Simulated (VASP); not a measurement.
# CoSi2 in VASP: a series of runs, part 2 of 2

VASP 6.6.1.

## 3. Relaxation of the atoms, LDA

The input, INCAR:

```
SYSTEM = CoSi2
ALGO = Fast
EDIFF = 1E-7
EDIFFG = -0.005
ENCUT = 520
IBRION = 2
ISIF = 2
ISMEAR = 1
LASPH = .True.
LCHARG = .False.
LREAL = .False.
LWAVE = .False.
NELM = 100
NSW = 40
PREC = Accurate
SIGMA = 0.1
```

The input, KPOINTS:

```
k-points
0
Gamma
  13 13 1
  0 0 0
```

The input, POSCAR:

```
CoSi2
1.0
    3.8402969286      0.0000000000      0.0000000000
   -1.9201484643      3.3257946983      0.0000000000
    0.0000000000      0.0000000000     20.7200000000
Si Co
6 3
Direct
    0.6666666667      0.3333333333      0.3137065637
    0.3333333333      0.6666666667      0.3882239382
    0.0000000000      0.0000000000      0.4627413127
    0.6666666667      0.3333333333      0.5372586873
    0.3333333333      0.6666666667      0.6117760618
    0.0000000000      0.0000000000      0.6862934363
    0.0000000000      0.0000000000      0.3509652510
    0.3333333333      0.6666666667      0.5000000000
    0.6666666667      0.3333333333      0.6490347490
```

Potentials or basis: VASP PAW LDA potentials, release 64 (Si, Co).

Run with:

```bash
$ cat potpaw_LDA.64/Si/POTCAR potpaw_LDA.64/Co/POTCAR > POTCAR
$ mpirun -np 1 vasp_std > vasp.out
```

OUTCAR:

```text
SYSTEM = CoSi2
   EDIFF = 1E-7
   EDIFFG = -0.005
   ENCUT = 520
   IBRION = 2
   ISIF = 2
   ISMEAR = 1
   LASPH = .True.
   LREAL = .False.
   NELM = 100
   NSW = 40
   PREC = Accurate

 ion  position               nearest neighbor table
   1  0.667  0.333  0.314-   7 2.35   7 2.35   7 2.35   2 2.70   2 2.70   2 2.70
   2  0.333  0.667  0.388-   8 2.32   7 2.35   7 2.35   7 2.35   3 2.70   1 2.70   1 2.70   3 2.70
                             3 2.70   1 2.70
   3  0.000  0.000  0.463-   7 2.32   8 2.35   8 2.35   8 2.35   2 2.70   2 2.70   2 2.70   4 2.70
                             4 2.70   4 2.70
   4  0.667  0.333  0.537-   9 2.32   8 2.35   8 2.35   8 2.35   5 2.70   5 2.70   5 2.70   3 2.70
                             3 2.70   3 2.70
   5  0.333  0.667  0.612-   8 2.32   9 2.35   9 2.35   9 2.35   4 2.70   6 2.70   4 2.70   6 2.70
                             6 2.70   4 2.70
   6  0.000  0.000  0.686-   9 2.35   9 2.35   9 2.35   5 2.70   5 2.70   5 2.70
   7  0.000  0.000  0.351-   3 2.32   2 2.35   2 2.35   2 2.35   1 2.35   1 2.35   1 2.35
   8  0.333  0.667  0.500-   2 2.32   5 2.32   3 2.35   4 2.35   4 2.35   3 2.35   3 2.35   4 2.35

   9  0.667  0.333  0.649-   4 2.32   5 2.35   5 2.35   5 2.35   6 2.35   6 2.35   6 2.35

  LATTYP: Found a hexagonal cell.
 ALAT       =     3.8402969286
 C/A-ratio  =     5.3954161319

  Lattice vectors:

[... 197 lines left out ...]

  FORCE on cell =-STRESS in cart. coord.  units (eV):
  Direction    XX          YY          ZZ          XY          YZ          ZX
  --------------------------------------------------------------------------------------
  -------------------------------------------------------------------------------------
  Total      -12.6246725    -12.6246725     -6.5804032      0.0000000      0.0000000      0.0000000
  in kB      -76.4329658    -76.4329658    -39.8394280      0.0000000      0.0000000      0.0000000
  external PRESSURE =     -64.2351199 kB  Pullay stress =       0.0000000 kB
[... 110 lines left out ...]
  FREE ENERGIE OF THE ION-ELECTRON SYSTEM (eV)
  ---------------------------------------------------
  free  energy   TOTEN  =       -62.5646252407 eV

  energy  without entropy=      -62.5574499834  energy(sigma->0) =      -62.56223349

[... ionic steps 4 to 11 ...]

--------------------------------------- Ionic step       12  -------------------------------------------

 number of electron      50.9999991 magnetization

------------------------ aborting loop because EDIFF is reached ----------------------------------------
[... 81 lines left out ...]
--------------------------------------- Ionic step       14  -------------------------------------------

 number of electron      50.9999991 magnetization

 Free energy of the ion-electron system (eV)
  ---------------------------------------------------
  ext. energy  EPLUGINS =         0.00000000
  ---------------------------------------------------
  free energy    TOTEN  =       -62.76048507 eV

  energy without entropy =      -62.75744746  energy(sigma->0) =      -62.75947253

 E-fermi :   1.5811     XC(G=0):  -5.9949

 val. band max:        1.5422635853   @ k =   0.4615   0.0769   0.0000
 cond. band min:       1.5886152841   @ k =   0.2308   0.0769   0.0000
 fundamental gap:      0.0463516987
 Fermi energy:         1.5811243148

 k-point     1 :       0.0000    0.0000    0.0000
  band No.  band energies     occupation
      1     -11.4718      2.00000
      2     -10.4762      2.00000
      3      -8.9879      2.00000
      4      -5.8838      2.00000
      5      -3.8174      2.00000
      6      -2.7216      2.00000
[... 718 lines left out ...]
  FREE ENERGIE OF THE ION-ELECTRON SYSTEM (eV)
  ---------------------------------------------------
  free  energy   TOTEN  =       -62.7604850655 eV

  energy  without entropy=      -62.7574474642  energy(sigma->0) =      -62.75947253

 reached required accuracy - stopping structural energy minimisation
```

OSZICAR:

```text
N       E                     dE             d eps       ncg     rms          rms(c)
DAV:   1     0.346020934212E+03    0.34602E+03   -0.19790E+04  1260   0.146E+03
DAV:   2    -0.330428502282E+02   -0.37906E+03   -0.36802E+03  1338   0.345E+02
DAV:   3    -0.654871093712E+02   -0.32444E+02   -0.31428E+02  1488   0.131E+02
[... 199 lines left out ...]
RMM:   7    -0.627604848080E+02   -0.35472E-07   -0.87239E-07  1184   0.668E-03
  13 F= -.62760485E+02 E0= -.62759476E+02  d E =-.198873E-04
       N       E                     dE             d eps       ncg     rms          rms(c)
DAV:   1    -0.627604850289E+02   -0.25632E-06   -0.55132E-05  1452   0.416E-02    0.127E-03
RMM:   2    -0.627604850655E+02   -0.36672E-07   -0.77373E-07  1163   0.905E-03
  14 F= -.62760485E+02 E0= -.62759473E+02  d E =-.201448E-04
```

CONTCAR:

```text
CoSi2
   1.00000000000000
     3.8402969285999999    0.0000000000000000    0.0000000000000000
    -1.9201484643000000    3.3257946983000002    0.0000000000000000
     0.0000000000000000    0.0000000000000000   20.7199999999999989
  Si              Co
     6     3
Direct
     0.6666666667000030    0.3333333332999970    0.3311919017765812
     0.3333333332999970    0.6666666667000030    0.3892329609671813
     0.0000000000000000    0.0000000000000000    0.4681585889129042
     0.6666666667000030    0.3333333332999970    0.5318414110870959
     0.3333333332999970    0.6666666667000030    0.6107670390328189
     0.0000000000000000    0.0000000000000000    0.6688080982234189
     0.0000000000000000    0.0000000000000000    0.3592408810331983
     0.3333333332999970    0.6666666667000030    0.5000000000000000
     0.6666666667000030    0.3333333332999970    0.6407591189668015

  0.00000000E+00  0.00000000E+00  0.00000000E+00
  0.00000000E+00  0.00000000E+00  0.00000000E+00
  0.00000000E+00  0.00000000E+00  0.00000000E+00
  0.00000000E+00  0.00000000E+00  0.00000000E+00
  0.00000000E+00  0.00000000E+00  0.00000000E+00
  0.00000000E+00  0.00000000E+00  0.00000000E+00
  0.00000000E+00  0.00000000E+00  0.00000000E+00
  0.00000000E+00  0.00000000E+00  0.00000000E+00
  0.00000000E+00  0.00000000E+00  0.00000000E+00
```

Wall time 33 min (1 thread of Intel Xeon 6975P-C (Granite Rapids), shared host); peak memory 0.38 GiB.

Results:

* Free energy: -62.7605 eV
* Energy gained by relaxing: 43.0 meV/atom
* Ionic steps: 14
* Largest force after relaxing: 0.004 eV/Å
* Band gap on the k mesh: none (metal or under the smearing width)

Forces on the atoms (eV/Å):
```
Si   0.000  0.000  0.001
Si   0.000  0.000  0.003
Si   0.000  0.000  0.002
Si   0.000  0.000 -0.002
Si   0.000  0.000 -0.003
Si   0.000  0.000 -0.001
Co   0.000  0.000  0.004
Co   0.000  0.000  0.000
Co   0.000  0.000 -0.004
```

The path:
```tsv
step	energy change (eV)	largest force (eV/Å)	pressure (GPa)
1	0.0000	1.0440	-6.42
2	-0.0961	0.7941	-6.08
3	-0.1912	0.5617	-5.14
4	-0.2478	0.4262	-4.61
5	-0.3437	0.6243	-2.79
6	-0.3836	0.1220	-2.45
7	-0.3860	0.0944	-2.31
8	-0.3860	0.0853	-2.32
9	-0.3868	0.0254	-2.22
10	-0.3868	0.0312	-2.18
11	-0.3870	0.0130	-2.15
12	-0.3870	0.0099	-2.14
13	-0.3870	0.0073	-2.13
14	-0.3870	0.0043	-2.15
```

Final structure:
```
CELL_PARAMETERS angstrom
3.84030 0.00000 0.00000
-1.92015 3.32579 0.00000
0.00000 0.00000 20.72000
ATOMIC_POSITIONS crystal
Si 0.66667 0.33333 0.33119
Si 0.33333 0.66667 0.38923
Si 0.00000 0.00000 0.46816
Si 0.66667 0.33333 0.53184
Si 0.33333 0.66667 0.61077
Si 0.00000 0.00000 0.66881
Co 0.00000 0.00000 0.35924
Co 0.33333 0.66667 0.50000
Co 0.66667 0.33333 0.64076
```
